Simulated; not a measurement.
Level of theory: DFT PBE, scalar-relativistic, plane waves, PAW. Settings: cutoff 420 eV, Γ-centred meshes spaced at most about 0.3 Å⁻¹, and about 0.25 Å⁻¹ or finer for metals (2π included), Gaussian smearing. No spin polarisation.

All energies are static (0 K, no zero-point motion).

Question: Order these relaxed structures of RbAl₂ by energy, lowest first, with the energy over the lowest of them.
A.

```
Rb Al
1.0
     6.81099    0.00000    0.00000
     0.00000    6.81099    0.00000
     0.00000    0.00000    2.96677
Rb Al
1 2
Direct
  0.00000 0.00000 0.00000
  0.50000 0.00000 0.50000
  0.00000 0.50000 0.50000
```

B.

```
Rb Al
1.0
     5.30461    0.00000    0.00000
     0.00000    5.30461    0.00000
     0.00000    0.00000    4.81750
Rb Al
1 2
Direct
  0.50000 0.50000 0.50000
  0.00000 0.00000 0.25012
  0.00000 0.00000 0.74988
```

Answer: B (0 meV/atom), A (455 meV/atom). Forms: B P4/mmm; A P4/mmm. Counting all near atoms (those within 1.25 times the shortest distance at each site; a plus sign parts nearer from farther groups): B has Rb 8+2, Al 2; A has Rb 2, Al 2. Both come from invented guesses. The lowest form computed isn't among them: it has the AlB2 type, space group P6/mmm (No. 191), 35.4 Å³/atom and lies 0.38 eV/atom below the best shown. Even the lowest of the cells shown lies +0.65 eV/atom against the elements.

Cells relaxed within their symmetry can be saddle points. Some candidate types were left out of the draw beforehand, so a known form may be missing.
